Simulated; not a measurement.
LaN (zincblende), relaxed with r2SCAN: 7 runs, each a construction of maximally localised Wannier functions. Space group F-43m (No. 216), cubic; a = 5.605 Å in the conventional setting, 22.01 Å³ an atom. La has 4 N at 2.43 Å; N has 4 La at 2.43 Å. No spin polarisation and no zero-point or thermal motion; the cell was built from a prototype and may be hypothetical.

```
CELL_PARAMETERS angstrom
0.00000 2.80238 2.80238
2.80238 0.00000 2.80238
2.80238 2.80238 0.00000
ATOMIC_POSITIONS crystal
La 0.00000 0.00000 0.00000
N 0.25000 0.25000 0.25000
```

Windows count from the top of the filled bands; a dash means that no such window was set (without an outer window there is no disentanglement). Rows marked drawn have settings drawn at random (some not listed).

```csv
functional,SCF mesh,trial orbitals,functions,mesh,window (eV),frozen (eV),settings,Ω total (Å²),Ω invariant (Å²),largest spread (Å²),least projectability,"interpolation miss of the model's filled bands (eV, to the nearest computed level)"
PBE,6×6×6,"N s, N p",4,6×6×6,–,–,chosen,9.25,8.56,2.31,0.76,0.017
PBE,6×6×6,"N s, N p",4,4×4×4,–,–,chosen,8.44,7.76,2.11,0.77,0.076
PBE,6×6×6,N p,3,6×6×6,–,–,chosen,7.68,7.51,2.56,0.76,0.017
r2SCAN,6×6×6,"N s, N p",4,6×6×6,–,–,chosen,9.21,8.53,2.30,0.77,0.015
HSE06,6×6×6,"N s, N p",4,6×6×6,–,–,chosen,9.02,8.34,2.26,0.77,–
PBE,6×6×6,"N s, N p (plain search)",4,6×6×6,–,–,drawn,10.16,8.56,2.54,0.76,0.018
```

Question: Estimate from these rows what the further settings give.
```json
{"functional": "PBE", "SCF mesh": "6×6×6", "trial orbitals": "N s, N p", "functions": "4", "mesh": "8×8×8", "window (eV)": "–", "frozen (eV)": "–", "settings": "chosen"}
```

Answer:
```json
{"functional": "PBE", "SCF mesh": "6×6×6", "trial orbitals": "N s, N p", "functions": "4", "mesh": "8×8×8", "window (eV)": "–", "frozen (eV)": "–", "settings": "chosen", "Ω total (Å²)": "9.61", "Ω invariant (Å²)": "8.90", "largest spread (Å²)": "2.40", "least projectability": "0.76", "interpolation miss of the model's filled bands (eV, to the nearest computed level)": "0.002"}
```

A dash in the last column means that the miss wasn't evaluated.

For N s, N p with PBE the spread goes 8.44 Å² (4×4×4), 9.25 Å² (6×6×6), 9.61 Å² (8×8×8): finite differences on a coarse mesh understate it.

The runs are scalar-relativistic, without spin-orbit coupling.

Time and hardware: 7 timed runs behind this (inputs of 2 atoms) needed 1.1 s to 1.7 min of wall time each (median 1.3 s), on 4 threads of Arm Neoverse V1. Launch command: `dft run input.yaml --threads 4 --pin off --max-ram 3686MiB --backend cpu --events-out ev --progress --plain --runs-dir out`. The hosts were shared, so the times are rough. The program was a development build.
